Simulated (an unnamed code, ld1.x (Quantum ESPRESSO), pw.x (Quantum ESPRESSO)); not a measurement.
## Si: does the ultrasoft potential hold in the solid?

```json
{"Element": "Si", "Generator": "ld1.x (Quantum ESPRESSO) 7.5", "Type": "ultrasoft", "Functional": "PBE", "Relativity": "scalar-relativistic", "Frozen core": "[Ne]", "Valence charge": "4", "Reference configuration": "3s2 3p2", "Partial waves": "3s (bound): rcut 1.55, rcutus 1.65 bohr; 3s channel at 0.4 Ry: rcut 1.55, rcutus 1.65 bohr; 3p (bound): rcut 1.30, rcutus 1.65 bohr; 3p channel at 3.75 Ry: rcut 1.30, rcutus 1.65 bohr", "Local potential": "all-electron potential smoothed inside 1.30 bohr (lloc = -1)", "Core correction": "a·sin(br)/r model core inside 1.45 bohr", "Augmentation charge": "built from norm-conserving waves at rcut, not smoothed further"}
```

Atomic tests: cutoffs needed: 10 Ry and 18 Ry (the cutoffs (Ry, on a coarse ladder) from which the occupation-weighted sum of valence levels, in a spherical-Bessel basis at the reference potential, stays within 10 and 1 mRy of its value at 400 Ry); ghost test: no extra level below or beside the all-electron valence levels (s, p, d, f tested) (spherical-Bessel basis up to 400 Ry, 20 bohr box); largest excitation error: +17 meV (all-electron minus pseudo) for 3s0 3p4, out of 7 test configurations.

Crystal test: fcc Si in pw.x 7.5, no spin, 15³ k-points, Fermi–Dirac smearing 0.01 Ry, cutoffs 40/600 Ry. The reference is all-electron LAPW (unnamed code) with the same functional, mesh and smearing; V0 and B0 come from Birch–Murnaghan fits to the pressures at five volumes. Errors are pseudo minus all-electron; Δ is the rms difference of the E(V) curves that follow from these fits, minima aligned, over ±6 % about the mean V0. Mesh and smearing are coarse, so the numbers serve the comparison and aren't converged zero-temperature values; the lattice is a test structure that the element need not adopt.

```
V (Å³/atom)  P all-electron (GPa)  P pseudo (GPa)
     13.704                  5.12            6.38
     14.064                  2.56            3.71
     14.425                  0.32            1.36
     14.786                 -1.65           -0.70
     15.146                 -3.38           -2.52
```

All-electron: a0 = 3.869 Å (V0 = 14.48 Å³/atom), B0 = 82.7 GPa.

Pseudopotential: mean pressure error (GPa): +1.05; a0 (Å): 3.885; a0 error (%): +0.41; B0 error (%): -0.5; Δ (meV/atom): 3.2.

Question: At the middle volume, how do free energy and pressure move when the wave cutoff is lowered (ecutrho held at 600 Ry)?

Answer:

| cutoff (Ry) | shift of F (meV/atom) | shift of P (GPa) |
| --- | --- | --- |
| 18 | +33.8 | +0.41 |
| 24 | +15.9 | +0.07 |
| 32 | +4.9 | -0.04 |

The run at the middle volume (120 k-points, 6 iterations) took about 7 s on one core of a shared host (Neoverse-V1, 32 threads, 247 GiB, load 13).
